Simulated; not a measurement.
## Mn$_{3}$SbN: relaxation

Launch command:

```bash
dft run input.yaml --threads 2 --pin off --max-ram 2560MiB --backend cpu --events-out ev --progress --plain --runs-dir out
```

Input:

```yaml
crystal:
  lattice:
    - [4.107932, 0.0, 0.0]
    - [0.0, 4.107932, 0.0]
    - [0.0, 0.0, 4.107932]
  atoms:
    - { symbol: Sb, position: [0.0, 0.0, 0.0] }
    - { symbol: Mn, position: [0.0, 0.5, 0.5], spin: 4.5, spin_axis: [0.0, 0.0, 1.0] }
    - { symbol: Mn, position: [0.5, 0.0, 0.5], spin: -4.5, spin_axis: [0.0, 0.0, 1.0] }
    - { symbol: Mn, position: [0.5, 0.5, 0.0], spin: 4.5, spin_axis: [0.0, 0.0, 1.0] }
    - { symbol: "N", position: [0.5, 0.5, 0.5] }
kpoints:
  mp_grid: { grid: [6, 6, 6], shift: [0, 0, 0] }
magnetization:
  noncollinear: true
  spin_orbit: true
scf:
  occupations: { method: fermi_dirac }
  lower_state_search: "off"
hamiltonian:
  pseudopotentials: { kind: paw_fr }
  xc: pbe
basis:
  ecutwfc: 420
  fft_grid_basis: typed
relax:
  max_steps: 40
  cell: { p_target: 0.0 }
  f_tol: 0.03
output:
  forces: true
  stress: true
  eigenvalues: true
  bader: true
  populations: true
  elf: true
  write_potential: true
  volumetric_format: npy
  dos:
    e_range: [-12, 8]
    de: 0.05
    projected: { site_lists: { Mn: [Mn], "N": ["N"], Sb: [Sb] } }
    method: { smearing: { sigma: 0.1, scheme: gaussian } }
  write_density: true
checkpoint:
  read: saved_state
```

Origin of the cell: a known structure type with other elements, at an estimated volume, so it need not be a known compound.

The smearing width isn't typed, so it takes its default of 0.1 eV.

The saved state is a converged single point of the same cell. Its moments changed on the way.

Steps («new basis» is an SCF on plane waves selected anew at the same cell):

```csv
step,ΔF (meV/atom),max force component (eV/Å),P (GPa),volume (Å³),SCF iterations,step was
1,0.0,0.000,-6.32,69.32,16,accepted
2,-17.8,0.000,-3.04,66.54,9,accepted
3,-23.4,0.000,0.32,64.10,11,accepted
4,-23.3,0.000,0.00,64.32,9,accepted
5,-22.4,0.000,-0.08,64.32,9,new basis
6,-22.4,0.000,0.00,64.27,8,accepted
7,-22.4,0.000,0.00,64.27,4,new basis
```

Before:

Space group Pm-3m (No. 221); the run's cell has a = 4.108 Å, b = 4.108 Å, c = 4.108 Å, α = 90.00°, β = 90.00°, γ = 90.00°. Shortest distances: Mn–N 2.05 Å, Mn–Sb 2.90 Å, Mn–Mn 2.90 Å, N–Sb 3.56 Å.

The relaxed structure.

Space group P4/mmm (No. 123); the run's cell has a = 3.980 Å, b = 4.058 Å, c = 3.979 Å, α = 90.00°, β = 90.00°, γ = 90.00°. Shortest distances: Mn–N 1.99 Å, Mn–Sb 2.81 Å, Mn–Mn 2.81 Å, N–Sb 3.47 Å.

```
CELL_PARAMETERS angstrom
3.97959 0.00000 0.00000
0.00000 4.05846 0.00000
0.00000 0.00000 3.97931
ATOMIC_POSITIONS crystal
Sb 0.00000 0.00000 0.00000
Mn 0.00000 0.50000 0.50000
Mn 0.50000 0.00000 0.50000
Mn 0.50000 0.50000 0.00000
N 0.50000 0.50000 0.50000
```

* Free energy lowered by: 22.4 meV/atom
* Volume change: -7.29 %
* Final pressure: 0.00 GPa
* Relaxation steps listed: 7
* Total moment: 2.56 μB

Caveats: the relaxation held the start's symmetry, so the end may be a saddle point.

It ran for 13 min on 2 threads of Arm Neoverse V1 (shared host), peak memory 1.1 GiB, from a saved density.
